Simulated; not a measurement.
Charge transition levels of Li started midway between two neighbours in rocksalt LiF

Supercell of 65 atoms (a = 8.015 Å, b = 8.015 Å, c = 8.015 Å, α = 90.00°, β = 90.00°, γ = 90.00°), the single k point (¼, ¼, ¼) without its symmetry partners, the program with PAW and plane waves, without spin–orbit coupling. Each charge state was relaxed with PBEsol; where several starts ran, each row takes the lowest. The valence top and gap of the host come from its small cell on a dense mesh, with the band extrema sought between the mesh points, lined up by the mean potential. Energies hold the monopole and alignment terms (assumed dielectric constant 9.0) and put the Fermi level at the host's valence top.

PBEsol (host gap 9.05 eV):

| charge | energy less that of q = +1 (eV) | moment (μB) | nearest atoms to the placed atom or the middle of the vacant sites (Å) |
| --- | --- | --- | --- |
| +1 | 0.000 | 0 (no spin) | F 1.82, F 1.82, F 1.82, Li 2.13, F 2.26, F 2.27 |
| 0 | 8.778 | 1.0 | F 1.75, F 1.76, F 1.77, Li 2.17, Li 2.24, Li 2.27 |

Where do the PBEsol transition levels lie? A level (q/q′) is [E(q′) − E(q)]/(q − q′).

Among the charges computed, from the valence top: (+1/0) at 8.78 eV.

A level within a few tenths of an eV of an edge may be shallow, or near the edge only because that functional's gap is too small. A cell of this size at one k point can't place a shallow carrier.

Each state relaxed from few starts and may have missed a lower structure; the structure can change with the charge, also beyond the atoms listed.

Of the two charge states computed, the positive one is favoured for Fermi levels through almost the entire PBEsol gap, with (+1/0) at 8.78 eV, close below the conduction edge. This is donor behaviour, as expected for an extra Li in a strongly ionic host: Li⁺ keeps only its compact 1s shell, while the electron added to make the neutral state can't enter the filled F 2p band and must occupy a state of Li 2s or conduction-band character.

The moment of 1.0 μB fits one unpaired electron but doesn't show where it resides. Three Li atoms lie among the nearest neighbours in the neutral state, against one in the positive state, which suggests that the electron may be partly shared between cations and screen their repulsion. A diffuse electron beside a differently relaxed ion remains possible.

The host gap of 9.05 eV is well below experiment, probably because a semilocal functional lacks the derivative discontinuity, so the level's true depth below the conduction band remains open. Without formation energies, the defect's abundance doesn't follow either.

Wall-clock times: PBEsol single point (5 runs), 0.3 to 11 s each on 7 to 8 threads, plus one NVIDIA GB300 GPU for one of the runs; PBEsol relaxation (2 runs, 65 atoms), 11 to 54 s each on 8 threads, plus one NVIDIA GB300 GPU for one of the runs. They ran on 7 to 8 threads of Arm Neoverse V2 or Intel Xeon 6975P-C (where recorded), plus one NVIDIA GB300 GPU for 2 of the runs. Launch command of the longest: `dft run in.yaml --threads 8 --pin off --max-ram 13300MiB --runs-dir r --events-out ev --progress --plain`. Each time covers all that its run computed. Some machines were shared, so the times are rough. The program was a development build.
